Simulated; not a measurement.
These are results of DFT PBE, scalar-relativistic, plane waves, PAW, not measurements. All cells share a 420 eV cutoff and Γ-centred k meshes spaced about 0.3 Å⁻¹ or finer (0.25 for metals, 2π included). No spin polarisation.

Relaxed structures of SiMo5, with energies over the first row. Coordination counts Mo atoms around Si (those within 1.25 times the shortest such distance or 1.15 times the sum of covalent radii; a plus sign parts nearer from farther groups).

```
#   form                 sites  V (Å³/atom)  coordination  ΔE (meV/atom)
1  P-3m1  Si 1a; Mo 2d, 2d, 1b         15.2        Si 8+6              0
2   Cmmm  Si 2a; Mo 4k, 4l, 2c         15.3        Si 4+4             67
```

A further structure, relaxed alike:

```
Si Mo
1.0
     3.17749    0.00000    0.00000
     0.00000    3.17749    0.00000
     0.00000    0.00000    9.04712
Si Mo
1 5
Direct
  0.00000 0.00000 0.00000
  0.00000 0.00000 0.67215
  0.50000 0.50000 0.84194
  0.00000 0.00000 0.32785
  0.50000 0.50000 0.15806
  0.50000 0.50000 0.50000
```

Q: Where does it fall in the ranking, and at what energy?

A: It falls between rows 1 and 2, 29 meV/atom above row 1, with space group P4/mmm (No. 123) and 15.2 Å³/atom. Counting Mo atoms around Si, this cell has Si 8+2 and row 1 has Si 8+6. Around Si lie 8 Mo at 2.66 Å, 2 Mo at 2.97 Å and 4 Si at 3.18 Å; Mo on a site of symmetry 4mm is surrounded by 8 Mo at 2.72–2.73 Å, 1 Si at 2.97 Å and 5 Mo at 3.11–3.18 Å; around Mo on a second site of symmetry 4mm lie 4 Si at 2.66 Å, 5 Mo at 2.72–2.86 Å and 5 Mo at 3.09–3.18 Å; around Mo on a site of symmetry 4/mmm lie 8 Mo at 2.73 Å and 6 Mo at 3.09–3.18 Å.

The k mesh leaves some 4 meV/atom of noise in the energy of each metallic cell. Trial moments fell under 0.15 μB along the way in P-3m1, P4/mmm and Cmmm; another start might hold them. With atoms moved at random, row 1 came back. Row 2 and the further cell had no clear such test and can be saddle points.

Wall-clock times, where recorded: PBE single point (3 runs, 6 atoms), 17 to 25 s each on one thread; PBE cell relaxation (3 runs, 6 atoms), 71 s to 2.5 min each on one thread; PBE phonon run, 12 min on 3 threads. They ran on Intel Xeon at 2.7 GHz. Launch command of the longest: `dft run input.yaml --threads 3 --pin off --max-ram 7680MiB --backend cpu --events-out ev --progress --plain --runs-dir out`. Each time covers all that its run computed. The hosts were shared with other jobs. The program was a development build.
